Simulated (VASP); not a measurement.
Runs of VASP 6.6.1 on LuH3. It takes space group Fm-3m (No. 225, cubic). The conventional cell has a = 4.905 Å, b = 4.905 Å, c = 4.905 Å, α = 90.00°, β = 90.00°, γ = 90.00°. Lu (site symmetry m-3m) is surrounded by 8 H at 2.12 Å. Around H (site symmetry m-3m) lie 8 H at 2.12 Å. Around H (site symmetry -43m) lie 4 Lu at 2.12 Å and 4 H at 2.12 Å. Measurements of this composition are mostly on another form, of space group No. 165.

```csv
cell,gap on the mesh (eV),pressure (GPa)
"Fm-3m, 7.37 Å³/atom",none,(a)
"Fm-3m, 10.41 Å³/atom",none,-19.7
"Fm-3m, 7.53 Å³/atom",none,0.2
"strain e1 = +0.01, atoms carried along",none,-0.9
```

Alike in all rows: task single point; level PBEsol; potentials or basis VASP PAW PBE potentials, release 64 (Lu, H); no spin polarisation; k mesh 10 × 10 × 10; cutoff (eV) 520; smearing gaussian 0.05 eV.

Problem. Fill in the values left out.

Solution. (a) 2.4.

Caveats: the PAW data sets were made with another functional, which shifts forces and pressure a little (some runs); so large a pressure means that the cell lies far from this level's equilibrium, or that cutoff or potentials fall short (some runs); the potentials were made for another functional, which shifts forces and pressure (some runs).

A k mesh can miss the band edges, and the runs leave out spin-orbit coupling on Lu.

A gap of «none» marks a metal or a gap under the smearing width.

Time and hardware: 4 timed runs behind this (PBEsol single point; inputs of 4 atoms) took 15 to 43 s of wall time each, on one MPI rank of Intel Xeon 6975P-C (Granite Rapids). Launch command: `mpirun -np 1 vasp_std > vasp.out`. The hosts were shared with other jobs.
